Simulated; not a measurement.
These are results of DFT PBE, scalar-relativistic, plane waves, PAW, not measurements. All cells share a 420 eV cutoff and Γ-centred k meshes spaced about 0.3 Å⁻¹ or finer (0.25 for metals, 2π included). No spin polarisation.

Relaxed structures of Ge4N3, with energies over the first row. Coordination counts N atoms around Ge (those within 1.25 times the shortest such distance or 1.15 times the sum of covalent radii, 1.27 where that leaves under three; a slash parts the counts of unlike sites).

| # | form | sites | V (Å³/atom) | coordination | ΔE (meV/atom) |
| --- | --- | --- | --- | --- | --- |
| 1 | P-43m | Ge 4e; N 3d | 13.3 | Ge 3 | 0 |
| 2 | I-42m | Ge 8i; N 2a, 4c | 16.3 | Ge 3 | 181 |

A further structure, relaxed alike:

```
Ge N
1.0
     1.53842    0.88821   13.89460
    -1.53842    0.88821   13.89460
     0.00000   -1.77642   13.89460
Ge N
4 3
Direct
  0.71455 0.71455 0.71455
  0.11825 0.11825 0.11825
  0.27386 0.27386 0.27386
  0.86995 0.86995 0.86995
  0.75989 0.75989 0.75989
  0.22747 0.22747 0.22747
  0.03303 0.03303 0.03303
```

Question: Where does it fall in the ranking, and at what energy?

Answer: It is the lowest, 153 meV/atom below row 1, with space group R3m (No. 160) and 16.3 Å³/atom. Counting N atoms around Ge, this cell has Ge 1/3/4 and row 1 has Ge 3. Ge on its first site is surrounded by 4 N at 1.88–1.89 Å; around Ge on its second site lie 3 N at 2.06 Å; Ge on its third site has 1 N at 1.93 Å; N on its first site has 1 Ge at 1.89 Å and 3 Ge at 2.06 Å; 3 more sites not described.

Even the lowest cell shown lies +0.18 eV/atom against the elements' standard structures at this level. Weakly bound directions are ill-defined at this level, which has no dispersion term (R3m, I-42m), and this can change margins and order among such cells. In R3m, P-43m, I-42m an odd number of electrons in the primitive cell allows no gap without spin; a larger cell or a magnetic state could open one. Cells relaxed within their symmetry can be saddle points. Some candidate types were left out of the draw beforehand, so a known form may be missing.

Run times: 3 of the runs behind this (PBE cell relaxation; inputs of 7 atoms) needed 63 s to 12 min of wall time each, on one thread of AMD EPYC 7R43 (Zen 3). Launch command: `dft run input.yaml --threads 1 --pin off --max-ram 2560MiB --backend cpu --events-out ev --progress --plain --runs-dir out`. The hosts were shared, and the program was a development build.
